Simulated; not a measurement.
# Se$_{2}$S$_{3}$ single point

input.yaml

```yaml
crystal:
  lattice:
    - [6.556178, 0.0, 0.0]
    - [0.0, 3.452433, 0.0]
    - [-1.999925, 0.0, 9.073538]
  atoms:
    - { symbol: Se, position: [0.31, 0.25, 0.009] }
    - { symbol: Se, position: [0.69, 0.75, 0.991] }
    - { symbol: S, position: [0.505, 0.25, 0.803] }
    - { symbol: S, position: [0.495, 0.75, 0.197] }
    - { symbol: S, position: [0.963, 0.25, 0.161] }
    - { symbol: S, position: [0.037, 0.75, 0.839] }
    - { symbol: S, position: [0.729, 0.25, 0.516] }
    - { symbol: S, position: [0.271, 0.75, 0.484] }
    - { symbol: Se, position: [0.108, 0.25, 0.632] }
    - { symbol: Se, position: [0.892, 0.75, 0.368] }
  symmetry: { tolerance: 0.0003 }
kpoints:
  mp_grid: { grid: [4, 8, 4], shift: [0, 0, 0] }
  band_path:
    path:
      - [0.0, 0.0, 0.0]
      - [0.0, 0.5, 0.0]
      - [0.0, 0.5, 0.5]
      - [0.0, 0.0, 0.5]
      - [0.0, 0.0, 0.0]
      - [-0.5, 0.0, 0.5]
      - [-0.5, 0.5, 0.5]
      - [0.0, 0.5, 0.0]
      - [-0.5, 0.5, 0.0]
      - [-0.5, 0.0, 0.0]
      - [0.0, 0.0, 0.0]
    npoints: 7
magnetization:
  spin_polarized: false
scf:
  occupations: { method: methfessel_paxton, width: 0.2873 }
  lower_state_search: "off"
  max_iter: 200
hamiltonian:
  pseudopotentials: { kind: paw }
  xc: r2scan
basis:
  ecutwfc: 500
  fft_grid_basis: typed
output:
  forces: true
  stress: true
  eigenvalues: true
  bader: true
  populations: true
  elf: true
  write_potential: true
  volumetric_format: npy
  dos:
    e_range: [-12, 8]
    de: 0.05
    projected: { site_lists: { S: [S], Se: [Se] } }
  write_density: true
checkpoint:
  read: saved_state
```

Command:

```sh
dft run input.yaml --threads 1 --pin off --max-ram 2560MiB --backend cpu --events-out ev --progress --plain --runs-dir out
```

The run starts from an earlier solution of this cell. 

Excerpt of what it printed:

```
Free energy (F): -27339.9083 eV
Harris-Foulkes:  -27339.9083 eV  (|F-HF|=3.40e-8)
Internal energy: -27339.8936 eV  (E = F + TS)
E sigma→0 (E₀):  -27339.9046 eV
Entropy (-TS):   -0.0147 eV (-1.466 meV/atom)
Fermi energy:    8.2885 eV
--- Per-component energies (eV) ---
  E_band       = -1632.1997
  E_kinetic    = 1091.5565
  E_local      = -11983.1602  (includes V_loc(G=0)·N_el)
  E_nonlocal   = -2195.7840
  E_hartree    = 5799.3209
  E_xc         = -931.2975
  E_vxc        = -976.6394  (∫ρ·V_xc dr)
  E_paw        = -11362.4732  (= ΣΔE_a)
  E_vpaw       = 784.5178  (= ΣTr[D̂ρ^β])
  E_aug_tail   = -0.0008  (compensation charges beyond the density's cutoff)
  E_vtau       = 48.6577  (kinetic-family band-sum trace: ∫τ·v_τ [+ j·A + Jᵃ·Aᵃ] dr)
  E_ewald      = -7750.3376
  E_core_change = -7.7177  (= ΣΔE_core)
  E_smearing   = -0.0147  (= −TS)
--- Stress (GPa, compression-positive) ---
       -1.1334       0.0000       2.4247
        0.0000       4.2272       0.0000
        2.4247       0.0000       2.6851
  P = ⅓ Tr σ = 1.9263 GPa (19.263 kbar)
--- Bader charges: 10 sites ---
  site symbol  charge [e]  shift [e]
     0     Se      0.3963     0.0001
     1     Se      0.3963     0.0001
     2      S     -0.2370     0.0001
     3      S     -0.2370     0.0001
     4      S     -0.3245     0.0000
     5      S     -0.3246     0.0000
     6      S     -0.2613     0.0002
     7      S     -0.2613     0.0002
     8     Se      0.4266     0.0002
     9     Se      0.4266     0.0002
```

Origin: a known structure type with other elements, at an estimated volume, so it need not be a known compound. Caveats: many states at the Fermi level without spin polarisation, so a magnetic state may lie lower; atoms or cell far from equilibrium; wide smearing.

Task: How long did it run, and on what?

Result: Cost: 3.6 min on 1 thread of Intel(R) Xeon(R) Platinum 8259CL CPU @ 2.50GHz (Skylake/Cascade Lake) (shared host), peak memory 1.3 GiB (start from a saved density).
